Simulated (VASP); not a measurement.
A run of VASP 6.6.1:

INCAR

```
SYSTEM = GaSiCN
ALGO = Normal
EDIFF = 1E-7
EDIFFG = -0.02
ENCUT = 600
GGA = PE
IBRION = 2
ISIF = 3
ISMEAR = 0
KPAR = 8
LASPH = .TRUE.
LATTICE_CONSTRAINTS = .FALSE. .FALSE. .TRUE.
LCHARG = .FALSE.
LREAL = .FALSE.
LWAVE = .FALSE.
NELM = 100
NSW = 40
PREC = Accurate
SIGMA = 0.05
```

The input KPOINTS:

```
k-points
0
G
  7 4 2
  0 0 0
```

POSCAR

```
GaSiCN
1.0
    3.1404565028      0.0000000000      0.0000000000
    0.0000000000      5.0875395346      0.0000000000
    0.0000000000      0.0000000000     10.8830864677
Ga N Si C
4 4 4 4
Direct
    0.0000000000      0.0000000000      0.1729544277
    0.5000000000      0.0000000000      0.4323860692
    0.5000000000      0.5000000000      0.0864772138
    0.0000000000      0.5000000000      0.3459088554
    0.0000000000      0.6220000000      0.1729544277
    0.5000000000      0.6220000000      0.4323860692
    0.5000000000      0.1220000000      0.0864772138
    0.0000000000      0.1220000000      0.3459088554
    0.0000000000      0.0000000000      0.6792421887
    0.5000000000      0.0000000000      0.9198105472
    0.5000000000      0.5000000000      0.5990527359
    0.0000000000      0.5000000000      0.8396210944
    0.0000000000      0.6220000000      0.6792421887
    0.5000000000      0.6220000000      0.9198105472
    0.5000000000      0.1220000000      0.5990527359
    0.0000000000      0.1220000000      0.8396210944
```

Potentials or basis: VASP PAW PBE potentials, release 64 (Ga_d, N, Si, C).

Command:

```bash
$ cat potpaw_PBE.64/Ga_d/POTCAR potpaw_PBE.64/N/POTCAR potpaw_PBE.64/Si/POTCAR potpaw_PBE.64/C/POTCAR > POTCAR
$ mpirun -np 8 vasp_std > vasp.out
```

Hardware: 8 MPI ranks on AMD EPYC 7R43 64-Core Processor (Zen 3), with other jobs on the host.

Task: Estimate the wall time of this run.

Result: Run time: 36 min on 8 MPI ranks on AMD EPYC 7R43 64-Core Processor (Zen 3) (shared host), peak memory 0.51 GiB a rank. Counts: scf iterations 166, k points 24, ion steps 18.
